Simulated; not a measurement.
## Be and Cd on the sites of zinc blende: ordering energies of BeCd₂S₃

Method: DFT PBE, scalar-relativistic, plane waves, PAW. All cells share a 420 eV cutoff and Γ-centred k meshes spaced about 0.3 Å⁻¹ or finer (0.25 for metals, 2π included). No spin polarisation.

All energies are static (0 K, no zero-point motion). Each row is a relaxed arrangement of Be and Cd on shared sites of the zinc blende type. The column n gives the unlike atoms among the 12 nearest shared sites, averaged over those sites; energies count from the lowest row.

```tsv
row	space group	source	atoms	n (of 12)	V (Å³/atom)	gap on mesh (eV)	ΔE (meV/atom)
1	P3m1 (No. 156)	invented	6	4.00	21.95	1.54	94
2	I-4m2 (No. 119)	invented	6	5.33	21.63	1.61	?
3	Cc (No. 9)	invented	12	6.67	21.37	1.82	0
4	Imm2 (No. 44)	invented	6	6.67	21.51	1.67	13
```

The cell of row 2:

```
CELL_PARAMETERS angstrom
-1.92983 1.92983 8.71102
1.92983 -1.92983 8.71102
1.92983 1.92983 -8.71102
ATOMIC_POSITIONS crystal
Be 0.00000 0.00000 0.00000
Cd 0.65617 0.65617 0.00000
Cd 0.34383 0.34383 0.00000
S 0.43860 0.93860 0.50000
S 0.06140 0.56140 0.50000
S 0.75000 0.25000 0.50000
```

Q: Estimate the missing energy, and say where the row ranks.

A: 48 meV/atom, above row 4 and below row 1. The energy falls with n on the whole, though n alone doesn't fix it. Rows 3 and 4 share n and still differ by 13 meV/atom, so farther pairs, strain or a change of electronic state count too. Row 2: Be has 4 S at 2.21 Å; Cd is surrounded by 4 S at 2.53–2.54 Å; S on a site of symmetry 2mm is surrounded by 2 Be at 2.21 Å and 2 Cd at 2.54 Å; S on a site of symmetry -4m2 has 4 Cd at 2.53 Å.

Kohn–Sham gaps at this level usually fall short of measured ones. The lowest form computed is outside the table: Cmc2_1, 16 meV/atom below the lowest row. Only small cells were tried; in real samples the shared sites are often disordered. Some structure types and database cells were kept out of the candidates from the start, so a known form may be missing.

Wall-clock times, where recorded: PBE cell relaxation (10 runs, 6 to 12 atoms), 18 s to 5.8 min each on one thread; PBE phonon run, 16 min on 3 threads. They ran on Intel Xeon at 2.7 GHz. Launch command of the longest: `dft run input.yaml --threads 3 --pin off --max-ram 7680MiB --backend cpu --events-out ev --progress --plain --runs-dir out`. Each time covers all that its run computed. The hosts were shared, so the times are rough. The program was a development build.
